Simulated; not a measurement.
TlCl built on the rocksalt prototype, relaxed with r2SCAN. It is cubic, Fm-3m (No. 225); conventional cell a = 6.433 Å, 33.27 Å³ an atom. Around Tl lie 6 Cl at 3.22 Å; around Cl lie 6 Tl at 3.22 Å.

The axes x, y and z are those of this cell:
```xyz
2
Lattice="0.0000 3.2164 3.2164 3.2164 0.0000 3.2164 3.2164 3.2164 0.0000" Properties=species:S:1:pos:R:3 pbc="T T T"
Tl    0.0000    0.0000    0.0000
Cl    3.2164    3.2164    3.2164
```

Unstrained: The PBE gap is direct at L: 2.408 eV. The r2SCAN gap is direct at L: 2.712 eV. With HSE06 the gap is 3.158 eV and direct, at L. Meshes: PBE 8×8×8, r2SCAN 8×8×8, HSE06 6×6×6. Strains are changes of length per length. After each strain the atoms were relaxed again with r2SCAN within the symmetry that the strain leaves, so tilts or polar shifts that break it weren't tested; points keep the names that they have in the unstrained zone. No spin polarisation and no zero-point or thermal motion; the cell was built from a prototype and may be hypothetical.

(1) Apply uniaxial -1.0 % along [111], other directions held. How far does the gap move, against the unstrained cell?

(2) Apply isotropic +2.0 % on every length. How far does the gap move, against the unstrained cell?

(3) For epitaxial +0.5 % in the plane normal to [111], how far does the free direction move, and what happens to the gap?

(4) Apply epitaxial +1.0 % in the xy plane, free normal strain -0.31 %. How far does the gap move, against the unstrained cell?

(5) Estimate what epitaxial -2.5 % in the xy plane, free normal strain +1.10 % does to the gap.

(6) Order the strained cells by their HSE06 gap, smallest first.
A. epitaxial +1.0 % in the xy plane
B. epitaxial -2.5 % in the xy plane
C. isotropic +2.0 % on every length
D. uniaxial -1.0 % along [111], other directions held
E. epitaxial +0.5 % in the plane normal to [111]

## Answers

(1) PBE: the gap goes from 2.408 to 2.346 eV (-0.062 eV); it turns from direct (L) to indirect (L → L [(1/2, 1/2, 1/2)]); the L points, equivalent before, split by 18 meV, and the valence top lies at those like (0, 0, 1/2); the L points, equivalent before, split by 30 meV, and the conduction bottom lies at those like (1/2, 1/2, 1/2); least and direct gap lie within 0.04 eV, so its kind isn't settled. r2SCAN: the gap goes from 2.712 to 2.645 eV (-0.067 eV); it turns from direct (L) to indirect (L → L [(1/2, 1/2, 1/2)]); the L points, equivalent before, split by 18 meV, and the valence top lies at those like (0, 0, 1/2); the L points, equivalent before, split by 34 meV, and the conduction bottom lies at those like (1/2, 1/2, 1/2); least and direct gap lie within 0.04 eV, so its kind isn't settled. HSE06: the gap goes from 3.158 to 3.088 eV (-0.070 eV); it turns from direct (L) to indirect (L → L [(1/2, 1/2, 1/2)]); the L points, equivalent before, split by 19 meV, and the valence top lies at those like (0, 0, 1/2); the L points, equivalent before, split by 32 meV, and the conduction bottom lies at those like (1/2, 1/2, 1/2); least and direct gap lie within 0.04 eV, so its kind isn't settled. The r2SCAN energy rises by 0.3 meV an atom.

(2) PBE: the gap goes from 2.408 to 2.598 eV (+0.190 eV). r2SCAN: the gap goes from 2.712 to 2.914 eV (+0.202 eV). HSE06: the gap goes from 3.158 to 3.386 eV (+0.228 eV). The r2SCAN energy rises by 7.3 meV an atom.

(3) The normal strain at zero normal stress is -0.66 %, 1.31 of the in-plane strain with the sign turned. PBE: the gap goes from 2.408 to 2.389 eV (-0.019 eV); it turns from direct (L) to indirect (L → L [(1/2, 1/2, 1/2)]); the L points, equivalent before, split by 20 meV, and the valence top lies at those like (0, 0, 1/2); the L points, equivalent before, split by 34 meV, and the conduction bottom lies at those like (1/2, 1/2, 1/2); least and direct gap lie within 0.04 eV, so its kind isn't settled. r2SCAN: the gap goes from 2.712 to 2.691 eV (-0.021 eV); it turns from direct (L) to indirect (L → L [(1/2, 1/2, 1/2)]); the L points, equivalent before, split by 21 meV, and the valence top lies at those like (0, 0, 1/2); the L points, equivalent before, split by 38 meV, and the conduction bottom lies at those like (1/2, 1/2, 1/2); least and direct gap lie within 0.04 eV, so its kind isn't settled. HSE06: the gap goes from 3.158 to 3.139 eV (-0.019 eV); it turns from direct (L) to indirect (L → L [(1/2, 1/2, 1/2)]); the L points, equivalent before, split by 21 meV, and the valence top lies at those like (0, 0, 1/2); the L points, equivalent before, split by 36 meV, and the conduction bottom lies at those like (1/2, 1/2, 1/2); least and direct gap lie within 0.04 eV, so its kind isn't settled.

(4) PBE: the gap goes from 2.408 to 2.463 eV (+0.055 eV). r2SCAN: the gap goes from 2.712 to 2.770 eV (+0.058 eV). HSE06: the gap goes from 3.158 to 3.224 eV (+0.066 eV). The r2SCAN energy rises by 0.9 meV an atom.

(5) PBE: the gap goes from 2.408 to 2.249 eV (-0.159 eV). r2SCAN: the gap goes from 2.712 to 2.544 eV (-0.168 eV). HSE06: the gap goes from 3.158 to 2.972 eV (-0.186 eV). The r2SCAN energy rises by 8.1 meV an atom.

(6) B (2.97 eV), D (3.09 eV), E (3.14 eV), A (3.22 eV), C (3.39 eV).

Spin-orbit coupling is left out; in compounds of Pb, Bi, Tl or Hg it can lower a gap by up to about 1 eV, split its edges or invert the bands.

The meshes of the hybrids are coarse, so their gaps aren't converged to the digits shown.

Wall times with 2 atoms in the input: PBE single point (6 runs), 4 to 6.2 s each; r2SCAN single point (6 runs), 8.1 to 15 s each; HSE06 single point (6 runs), 3.8 to 5.2 min each. They ran on 2 threads (processor not recorded). Launch command: `dft run input.yaml --threads 2 --pin off --max-ram 2211MiB --backend cpu --events-out ev --progress --plain --runs-dir out`. Each time covers all that its run computed. The program was a development build.
